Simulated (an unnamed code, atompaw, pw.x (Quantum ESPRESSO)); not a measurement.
Equation-of-state test of one PAW (atompaw) potential (lithium)

Li (Z = 3), PAW, made with atompaw 4.2.0.5 (PBE, scalar-relativistic). Core [He], reference 2s0.75 2p0.25. Waves: 2s (bound): rc 3.00 bohr; 2s channel at 0.15 Ry: rc 3.00 bohr; 2p (bound): rc 3.00 bohr; 2p channel at 2.1 Ry: rc 3.00 bohr; 3d channel at -0.05 Ry: rc 3.00 bohr. Local part: bessel scheme, radius 2.45 bohr. Core correction: smooth core density matched at 2.60 bohr. Augmentation charge: sinc compensation charge, radius 2.55 bohr; PAW radius 3.00 bohr; waves and projectors: custom polynom vanderbiltortho.

Atomic tests: cutoffs needed: 6 Ry and 6 Ry (the cutoffs (Ry, on a coarse ladder) from which the occupation-weighted sum of valence levels, in a spherical-Bessel basis at the reference potential, stays within 10 and 1 mRy of its value at 400 Ry); ghost test: no extra level below or beside the all-electron valence levels (s, p, d, f tested) (spherical-Bessel basis up to 400 Ry, 20 bohr box); lowest eigenvalue of the overlap operator: 0.46 (s channel).

Crystal test: fcc Li in pw.x 7.5, no spin, 13³ k-points, Fermi–Dirac smearing 0.01 Ry, cutoffs 40/400 Ry. The reference is all-electron LAPW (unnamed code) with the same functional, mesh and smearing; V0 and B0 come from Birch–Murnaghan fits to the pressures at five volumes. Errors are pseudo minus all-electron; Δ is the rms difference of the E(V) curves that follow from these fits, minima aligned, over ±6 % about the mean V0. Mesh and smearing are coarse, so the numbers serve the comparison and aren't converged zero-temperature values; the lattice is a test structure that the element need not adopt.

| V (Å³/atom) | P all-electron (GPa) | P pseudo (GPa) |
| --- | --- | --- |
| 19.331 | 0.71 | 0.78 |
| 19.839 | 0.31 | 0.38 |
| 20.348 | -0.05 | 0.01 |
| 20.857 | -0.37 | -0.31 |
| 21.365 | -0.66 | -0.60 |

All-electron: a0 = 4.329 Å (V0 = 20.28 Å³/atom), B0 = 13.7 GPa.

Pseudopotential: mean pressure error (GPa): +0.06; a0 (Å): 4.335; a0 error (%): +0.15; B0 error (%): -0.2; Δ (meV/atom): 0.3.

Task: At the middle volume, how do free energy and pressure move when the wave cutoff is lowered (ecutrho held at 400 Ry)?

Result:

```csv
cutoff (Ry),shift of F (meV/atom),shift of P (GPa)
18,+0.0,+0.00
24,+0.0,+0.00
32,+0.0,+0.00
```

The run at the middle volume (84 k-points, 6 iterations) took about 4.8 s on one core of a shared host (Intel(R) Xeon(R) 6975P-C, 192 threads, 1512 GiB, load 64).
